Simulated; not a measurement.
An ordered 4-atom cell of SrHfN2 on the rocksalt lattice (R-3m), relaxed with r2SCAN, was run in a PAW code under altered settings. All numbers are computed, without spin polarisation but where a row says otherwise.

```yaml
crystal:
  lattice:
    - [1.67060, 0.96452, 5.90375]
    - [-1.67060, 0.96452, 5.90375]
    - [0.00000, -1.92904, 5.90375]
  atoms:
    - { symbol: Sr, position: [0.00000, 0.00000, 0.00000] }
    - { symbol: Hf, position: [0.50000, 0.50000, 0.50000] }
    - { symbol: N, position: [0.23280, 0.23280, 0.23280] }
    - { symbol: N, position: [0.76720, 0.76720, 0.76720] }
```

The base run's other keys:
```yaml
kpoints:
  mp_grid: { grid: [4, 4, 4] }
hamiltonian:
  xc: hse06
scf:
  occupations: { method: fixed }
  n_extra_bands: 5
```

It takes 23 iterations with 1117 plane waves at 420 eV and 13 k points, and leaves a mean stress of -0.26 GPa. The gap over this mesh is 1.184 eV. It ran on 4 threads of Arm Neoverse V2, with other jobs on the host.

Outcomes, with energy and stress as changes against the base:
```
                                    setting    outcome  ΔF (meV/atom)  Δ mean stress (GPa)  gap on the mesh (eV)  iterations  wall time
PBE hybrid, exx coeff 0.3, omega 0.2078 1/Å  converged              –                 -0.6                 1.388          25       16 s
                  scf.exx.ecutfock_ratio: 2  converged           +0.1                  0.0                 1.184          23       15 s
                             accuracy: high  converged            0.0                  0.0                 1.184          23       16 s
     kpoints.mp_grid.shift: [0.5, 0.5, 0.5]  converged           -0.3                  0.0                 1.478          19       15 s
```
A dash marks a value that wasn't obtained or can't be compared. Stress is positive in compression. The base took 16 s.

- PBE hybrid, exx coeff 0.3, omega 0.2078 1/Å. That is 30 % exact exchange, screened with ω = 0.2078 1/Å, against HSE06's 25 % screened at 0.208 1/Å. The mean stress moves by -0.6 GPa and the gap on the mesh by +0.204 eV (to 1.388). Totals of different functionals aren't comparable.
- kpoints.mp_grid.shift: [0.5, 0.5, 0.5]. The free energy moves by -0.3 meV an atom, the mean stress by 0.0 GPa and the gap on the mesh by +0.294 eV (to 1.478). The gap changes mostly because other points are sampled; a mesh that misses a band edge overestimates it.

Within 1 meV an atom, 0.1 GPa and 0.005 eV of the base stay: scf.exx.ecutfock_ratio: 2; accuracy: high.

No spin-orbit coupling is included; it can move band edges with weight on the heavy atoms by tenths of an eV.

The stress of a hybrid is loosely converged in these runs.

The meshes of the hybrids are coarse, so their gaps aren't converged to the digits shown.
